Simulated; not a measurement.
Cu2O (Fd-3m) at 2 levels of theory

One geometry, relaxed with PBE; plane waves with PAW potentials, scalar-relativistic. No spin polarisation. +U rows take U_eff Cu 4.00 eV on the d shells. Gaps are the least over mesh and band path; pressure is positive in compression.

```
Cu O
1.0
     0.00000    4.24280    4.24280
     4.24280    0.00000    4.24280
     4.24280    4.24280    0.00000
Cu O
4 2
Direct
  0.12500 0.62500 0.62500
  0.62500 0.12500 0.62500
  0.62500 0.62500 0.12500
  0.62500 0.62500 0.62500
  0.50000 0.50000 0.50000
  0.75000 0.75000 0.75000
```

```tsv
level	cutoff (eV)	k mesh	gap (eV)	pressure (GPa)
PBE	420	6×6×6	1.04	0.0
```

Q: What comes out on the same cell with PBE+U?

A:
```csv
level,cutoff (eV),k mesh,gap (eV),pressure (GPa)
PBE+U,420,6×6×6,1.49,1.4
```

The structure comes from a generated guess; another structure or a mixture of phases may lie lower.

Wall times with 6 atoms in the input, where recorded: PBE cell relaxation, 64 s; PBE single point, 99 s; PBE+U single point, 1.8 min. They ran on one thread of Arm Neoverse V1. This isn't a like-for-like benchmark. The hosts were shared with other jobs. The program was a development build.
